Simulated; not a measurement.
## Calculated 17O nuclear quadrupole resonance for SiO2 under strain

Cell: an entry of the Crystallography Open Database (COD), relaxed with PBE at fixed cell and then changed (z stretched by 3 %, ions relaxed).

```
CELL_PARAMETERS angstrom
7.16000 0.00000 0.00000
0.00000 7.16000 0.00000
0.00000 0.00000 7.37480
ATOMIC_POSITIONS crystal
Si 0.27880 0.26993 0.27760
Si 0.22120 0.73007 0.77760
Si 0.77880 0.23007 0.72240
Si 0.72120 0.76993 0.22240
Si 0.00951 0.02290 0.02166
Si 0.49049 0.97710 0.52166
Si 0.50951 0.47710 0.97834
Si 0.99049 0.52290 0.47834
O 0.13546 0.14241 0.16179
O 0.36454 0.85759 0.66179
O 0.63546 0.35759 0.83821
O 0.86454 0.64241 0.33821
O 0.63117 0.65060 0.05679
O 0.86883 0.34940 0.55679
O 0.13117 0.84940 0.94321
O 0.36883 0.15060 0.44321
O 0.05507 0.65579 0.64582
O 0.55507 0.84421 0.35418
O 0.94493 0.15579 0.85418
O 0.44493 0.34421 0.14582
O 0.67141 0.05254 0.63298
O 0.32859 0.55254 0.86702
O 0.82859 0.94746 0.13298
O 0.17141 0.44746 0.36702
```

Atoms are numbered from 1 in the order listed; like atoms form one site, named after its first atom.

Computed with an electronic-structure code: DFT, PBE, plane waves and PAW, scalar-relativistic, 420 eV cutoff, Γ-centred 4×4×4 k-points, Fermi–Dirac smearing 0.02 eV.

17O: I = 5/2, Q = -25.58 mb (year-2017 value). Static lattice, zero field.

Problem. Predict the zero-field 17O lines of each site.

Solution. For I = 5/2 and η = 0 the lines are 3|C_Q|/20 and twice that; η pulls their ratio below 2.

```tsv
site	atoms	V_zz (10²¹ V/m²)	C_Q (MHz)	η	line frequencies (MHz)
O9	9, 10, 11, 12	10.67	-6.60	0.03	0.991, 1.98
O13	13, 14, 15, 16	10.08	-6.24	0.08	0.942, 1.87
O17	17, 18, 19, 20	9.95	-6.15	0.17	0.953, 1.83
O21	21, 22, 23, 24	9.90	-6.12	0.20	0.957, 1.82
```

At O13, O17 and O21 V_zz runs parallel to the line that joins its two neighbours (within 2°) in each case. At O9 V_zz points along the line of its two bonds (within 1°).

The database positions were far from equilibrium, so the relaxed structure may not be the compound's real one.

Timing: the run behind this (24 atoms in its input) took 43 s of wall time on 4 threads of Intel Xeon 6975P-C (Granite Rapids), with a peak memory of 1.5 GiB. Command: `dft run input.yaml --threads 4 --pin off --max-ram 8192MiB --backend cpu --events-out ev --progress --plain --runs-dir out`. The host was shared, and the program was a development build.
